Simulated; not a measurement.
Al3InN4, ordered on the wurtzite lattice with 8 atoms a cell, 8 atoms and 42 valence electrons in a cell of about 93 Å³, was run 7 times in a plane-wave code, each time on 4 threads of Arm Neoverse V1, on a shared host.

```
                  run  k mesh  irreducible k  cutoff (eV)  plane waves  bands  SCF iterations  wall time  peak host memory (GiB)
      relaxation, PBE   8×8×6            114          420         1875     29              65       65 s                    0.59
   relaxation, r2SCAN   8×8×6            114          500         2345     29              28          ?                       ?
           bands, PBE   8×8×6            114          420         1829     27               7          ?                       ?
 single point, r2SCAN   8×8×6            114          500         2345     27               8       21 s                    0.84
  single point, HSE06   6×6×4             47          420         1829     27              15          ?                       ?
single point, PBE+SOC   8×8×6            114          420         1829     54              10       71 s                     1.4
   single point, PBE0   6×6×4             47          420         1829     27              15    3.4 min                     3.7
```

Question: What time and memory did the runs marked ? need?

Answer:
```csv
run,wall time,peak host memory (GiB)
"single point, HSE06",3.7 min,3.7
"relaxation, r2SCAN",64 s,0.89
"bands, PBE",12 s,0.57
```

Only the levels marked +SOC include spin-orbit coupling.
